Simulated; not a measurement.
BeS: a prediction, then the measurements

Level of theory: DFT PBE, scalar-relativistic, plane waves, PAW.

Cutoff 420 eV; k points 8×8×8 on the computed 2-atom cell (Γ-centred); Gaussian smearing, width 0.02 eV; no spin polarisation.

Relaxed structure:

```
Be S
1.0
     0.00000    2.43801    2.43801
     2.43801    0.00000    2.43801
     2.43801    2.43801    0.00000
Be S
1 1
Direct
  0.25000 0.25000 0.25000
  0.50000 0.50000 0.50000
```

| Quantity | Value |
| --- | --- |
| Space group | F-43m (No. 216) |
| Volume per atom | 14.49 Å³ |
| Formation energy from the elements' standard states (uncorrected) | -1.070 eV/atom |
| Kohn–Sham band gap | 3.15 eV |
| Orbital (Löwdin) character of the top 1 eV of the valence band | S 3p 93 %, unprojected 6 % |
| Bulk modulus | 93 GPa |
| Its pressure derivative | 3.8 |
| Bader charge by site (e) | Be (1 in the cell) 1.62, S (1 in the cell) -1.62 |

**Against measurements.**

Against the measured lattice constant a of BeS, 4.865 Å (300 K; a printed reference work (data compilation)), the calculated 4.876 Å is off by +0.2 %. The calculation is for 0 K without zero-point motion.

The cell was reached from a generator's guess, though it ends in a space group that the Crystallography Open Database lists for this formula. Kohn–Sham gaps at this level usually fall short of measured ones.

Wall-clock times with 2 atoms in the input, where recorded: PBE cell relaxation, 3.6 s; PBE single point, 29 s. They ran on one thread of Arm Neoverse N1. Launch command: `dft run input.yaml --threads 1 --pin off --max-ram 2560MiB --backend cpu --events-out ev --progress --plain --runs-dir out`. Each time covers all that its run computed. The hosts were shared with other jobs. The program was a development build.
